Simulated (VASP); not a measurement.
CuF2:

```xyz
3
Lattice="2.9367 0.0000 0.0000 -1.4683 2.5432 0.0000 0.0000 0.0000 4.7375" Properties=species:S:1:pos:R:3 pbc="T T T"
Cu    0.0000    0.0000    0.0000
F     0.0000    1.6955    1.1938
F     1.4683    0.8477    3.5436
```

The cell comes from a database or a generator and needn't be the stable form of this composition.

```yaml
Program: VASP 6.6.1
Task: relaxation of cell and atoms
Functional: PBE
Potentials_or_basis: VASP PAW PBE potentials, release 64 (Cu, F)
Cutoff: 900 eV
k_mesh: 10 × 10 × 6
Occupations: fermi-dirac, width 0.05 eV
Spin: no spin polarisation
```

At the start: pressure 2.0 GPa; volume 11.79 Å³/atom.

**Question.** How do energy, volume and symmetry change on relaxing?

**Answer.** Over 30 steps the energy falls by 134.5 meV/atom and the volume is 14.27 Å³/atom (+21.0 %); space group P-3m1 (No. 164, to 0.05 Å).

The path:
```
step  energy change (eV)  largest force (eV/Å)  pressure (GPa)  volume (Å³)
   1              0.0000                0.8733            1.97        35.38
   2             -0.1567                0.7384            1.86        36.11
   3             -0.3826                0.1469           -0.17        38.00
   4             -0.3827                0.1288           -0.29        38.05
   5             -0.3850                0.0011            1.07        37.87
   6             -0.3850                0.0086            1.01        37.88
   7             -0.3873                0.0027            0.89        38.14
   8             -0.3929                0.0156            0.69        38.92
   9             -0.3992                0.0526            0.29        40.49
  10             -0.3983                0.1403            0.03        43.65
  11             -0.4007                0.0804           -0.96        44.88
  12             -0.4017                0.0039           -0.64        44.45
  13             -0.3942                0.1384            2.08        43.55
  14             -0.4024                0.0267            0.00        44.25
  15             -0.4026                0.0006           -0.10        44.21
  16             -0.4026                0.0012           -0.11        44.21
  17             -0.4026                0.0079            0.03        44.04
  18             -0.4026                0.0107            0.11        43.98
  19             -0.4026                0.0101            0.05        44.01
  20             -0.4027                0.0081            0.11        43.96
  21             -0.4028                0.0053            0.09        43.85
  22             -0.4029                0.0000            0.11        43.63
  23             -0.4031                0.0095            0.06        43.20
  24             -0.4030                0.0279            0.13        42.35
  25             -0.4032                0.0181            0.19        42.77
  26             -0.4032                0.0126            0.09        42.99
  27             -0.4034                0.0259           -0.19        42.95
  28             -0.4034                0.0253           -0.15        42.96
  29             -0.4034                0.0184            0.08        42.73
  30             -0.4035                0.0014           -0.02        42.82
```

Final structure:
```yaml
crystal:
  lattice:
    - [3.19533, 0.00000, 0.00000]
    - [-1.59766, 2.76724, 0.00000]
    - [0.00000, 0.00000, 4.84248]
  atoms:
    - { symbol: Cu, position: [0.00000, 0.00000, 0.00000] }
    - { symbol: F, position: [0.33333, 0.66667, 0.18932] }
    - { symbol: F, position: [0.66667, 0.33333, 0.81068] }
```

Caveat: the volume moved by over 15 % at a fixed basis, so the end points are rough; an odd number of electrons without spin polarisation forces a metal; a magnetic or distorted state may lie lower; the run has no spin polarisation.

The PBE cell relaxation behind this (3 atoms in its input) took 37 min (wall time) on one MPI rank of Intel Xeon Platinum 8375C (Ice Lake). The command was `mpirun -np 1 vasp_std > vasp.out`. The host was shared with other jobs.
